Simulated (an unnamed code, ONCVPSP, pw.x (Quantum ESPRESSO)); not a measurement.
From atom to crystal: ONCV potential for Ga

* Element: gallium
* Generator: ONCVPSP 4.0.1.1 (patched build)
* Type: optimised norm-conserving Vanderbilt (ONCV)
* Functional: PBE
* Relativity: scalar-relativistic
* Frozen core: [Ar] 3d10
* Valence charge: 3
* Reference configuration: 4s2 4p1
* Partial waves: 4s: rc 2.05 bohr, ncon 4, nbas 7, qcut 3.4 1/bohr, 1 projector; 4p: rc 2.65 bohr, ncon 4, nbas 7, qcut 2.5 1/bohr, 2 projectors, debl 1.8 Ha; d scattering state at 0.03 Ha: rc 2.90 bohr, ncon 4, nbas 8, qcut 3.2 1/bohr, 2 projectors, debl 1.6 Ha
* Local potential: polynomial inside 1.30 bohr (lpopt 5, dvloc0 0 Ha)
* Core correction: polynomial model core, fcfact 0.42

Atomic tests: cutoffs needed: 7.7 Ha and 25 Ha (the cutoffs (Ha) at which the residual kinetic energy of the hardest occupied pseudo-wave falls to 1 and 0.1 mHa per electron) The cutoffs count occupied waves only; projector 2 of the d channel, the hardest unoccupied one, needs 33 Ha at the loose tolerance.; ghost test: ghosts flagged at negative energy: s at -2.39 eV; no localised positive-energy state flagged; a true bound ghost makes a file unfit for plane-wave use; largest excitation error: -66 meV (all-electron minus pseudo) for 4s1 4p0, out of 4 test configurations.

Crystal test: bcc Ga in pw.x 7.5, no spin, 14³ k-points, Fermi–Dirac smearing 0.01 Ry, cutoffs 60/240 Ry. The reference is all-electron LAPW (unnamed code) with the same functional, mesh and smearing; V0 and B0 come from Birch–Murnaghan fits to the pressures at five volumes. Errors are pseudo minus all-electron; Δ is the rms difference of the E(V) curves that follow from these fits, minima aligned, over ±6 % about the mean V0. Mesh and smearing are coarse, so the numbers serve the comparison and aren't converged zero-temperature values; the lattice is a test structure that the element need not adopt.

All-electron: a0 = 3.373 Å (V0 = 19.18 Å³/atom), B0 = 46.6 GPa.

Problem. How far does the potential miss the all-electron equation of state?

Solution. mean pressure error (GPa): -0.32; a0 (Å): 3.365; a0 error (%): -0.22; B0 error (%): +3.1; Δ (meV/atom): 1.3. The largest radius (2.90 bohr) exceeds half the bond length (2.77 bohr), so the spheres overlap, which is one possible source of error among others. Note: ghosts flagged at negative energy: s at -2.39 eV; no localised positive-energy state flagged. A true bound ghost makes a file unfit for plane-wave use.

```tsv
V (Å³/atom)	P all-electron (GPa)	P pseudo (GPa)
18.452	2.00	1.67
18.937	0.61	0.30
19.423	-0.57	-0.88
19.909	-1.57	-1.89
20.394	-2.44	-2.76
```

Problem. At the middle volume, how do free energy and pressure move when the wave cutoff is lowered (ecutrho kept at four times it)?

Solution.

```json
{"cutoff (Ry)": "27", "shift of F (meV/atom)": "+36.3", "shift of P (GPa)": "-0.31"}
{"cutoff (Ry)": "36", "shift of F (meV/atom)": "+16.8", "shift of P (GPa)": "-0.07"}
{"cutoff (Ry)": "48", "shift of F (meV/atom)": "+5.8", "shift of P (GPa)": "-0.19"}
```

Input at the middle volume:

```
&control
  calculation='scf', prefix='x', pseudo_dir='./', outdir='./tmp', tstress=.true., disk_io='low'
/
&system
  ibrav=0, nat=1, ntyp=1, ecutwfc=60, ecutrho=240, nbnd=8,
  occupations='smearing', smearing='fd', degauss=0.01
/
&electrons
  conv_thr=1e-09, mixing_beta=0.4, electron_maxstep=70
/
ATOMIC_SPECIES
Ga 1.0 Ga.UPF
CELL_PARAMETERS angstrom
  -1.69337095 1.69337095 1.69337095
  1.69337095 -1.69337095 1.69337095
  1.69337095 1.69337095 -1.69337095
ATOMIC_POSITIONS crystal
Ga 0.0000 0.0000 0.0000
K_POINTS automatic
14 14 14 0 0 0
```

```bash
pw.x < Ga.scf.in > Ga.scf.out
```

Lines of the output:

```
Message from routine setup:
     using ibrav=0 with symmetry is DISCOURAGED, use correct ibrav instead
     lattice parameter (alat)  =       5.5426  a.u.
     unit-cell volume          =     131.0729 (a.u.)^3
     number of electrons       =         3.00
     number of Kohn-Sham states=            8
     kinetic-energy cutoff     =      60.0000  Ry
     charge density cutoff     =     240.0000  Ry
     scf convergence threshold =      1.0E-09
     Exchange-correlation= PBE
     number of k points=   104  Fermi-Dirac smearing, width (Ry)=  0.0100
     iteration #  1     ecut=    60.00 Ry     beta= 0.40
     total energy              =      -6.90493399 Ry
     estimated scf accuracy    <       0.00240816 Ry
     iteration #  2     ecut=    60.00 Ry     beta= 0.40
     total energy              =      -6.90481527 Ry
     estimated scf accuracy    <       0.00065201 Ry
     iteration #  3     ecut=    60.00 Ry     beta= 0.40
     total energy              =      -6.90486997 Ry
     estimated scf accuracy    <       0.00002117 Ry
     iteration #  4     ecut=    60.00 Ry     beta= 0.40
     total energy              =      -6.90487121 Ry
     estimated scf accuracy    <       0.00000339 Ry
     iteration #  5     ecut=    60.00 Ry     beta= 0.40
     total energy              =      -6.90487133 Ry
     estimated scf accuracy    <       0.00000024 Ry
     iteration #  6     ecut=    60.00 Ry     beta= 0.40
     the Fermi energy is     5.5193 ev
!    total energy              =      -6.90487137 Ry
     estimated scf accuracy    <          3.0E-10 Ry
     smearing contrib. (-TS)   =      -0.00201933 Ry
     The total energy is F=E-TS. E is the sum of the following terms:
     one-electron contribution =       2.53092368 Ry
     hartree contribution      =       0.02089481 Ry
     xc contribution           =      -4.33701020 Ry
     ewald contribution        =      -5.11766033 Ry
     convergence has been achieved in   6 iterations
          total   stress  (Ry/bohr**3)                   (kbar)     P=       -8.78
```

The run at the middle volume (104 k-points, 6 iterations) took about 17 s on one core of a shared host (Neoverse-N1, 64 threads, 124 GiB, load 48).
